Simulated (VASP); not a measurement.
A run of VASP 6.6.1:

INCAR

```
  ALGO = Normal
  EDIFF = 1E-6
  ENCUT = 520
  GGA = PE
  ISIF = 2
  ISMEAR = -1
  LASPH = True
  LCHARG = False
  LREAL = False
  LWAVE = False
  NBANDS = 15
  NELM = 100
  PREC = Accurate
  SIGMA = 0.02
```

Contents of KPOINTS:

```
k-points
0
Gamma
  6 6 6
```

Contents of POSCAR:

```
CsBr
1.0
    0.0000000000      4.0917654322      4.2992179396
    4.0917654322      0.0000000000      4.2992179396
    4.0917654322      4.0917654322      0.0000000000
Cs Br
1 1
Direct
    0.0000000000      0.0000000000      0.0000000000
    0.2500000000      0.2500000000      0.2500000000
```

Potentials or basis: VASP PAW PBE potentials, release 64 (Cs_sv, Br).

Launch:

```bash
$ cat potpaw_PBE.64/Cs_sv/POTCAR potpaw_PBE.64/Br/POTCAR > POTCAR
$ mpirun -np 1 vasp_std > vasp.out
```

Hardware: 1 thread of AMD EPYC 7R43 64-Core Processor (Zen 3) (shared host).

Problem. Estimate the wall time of this run.

Solution. Wall time 99 s on 1 thread of AMD EPYC 7R43 64-Core Processor (Zen 3), on a shared host, peak memory 0.29 GiB. Counts: scf iterations 13, k points 30.
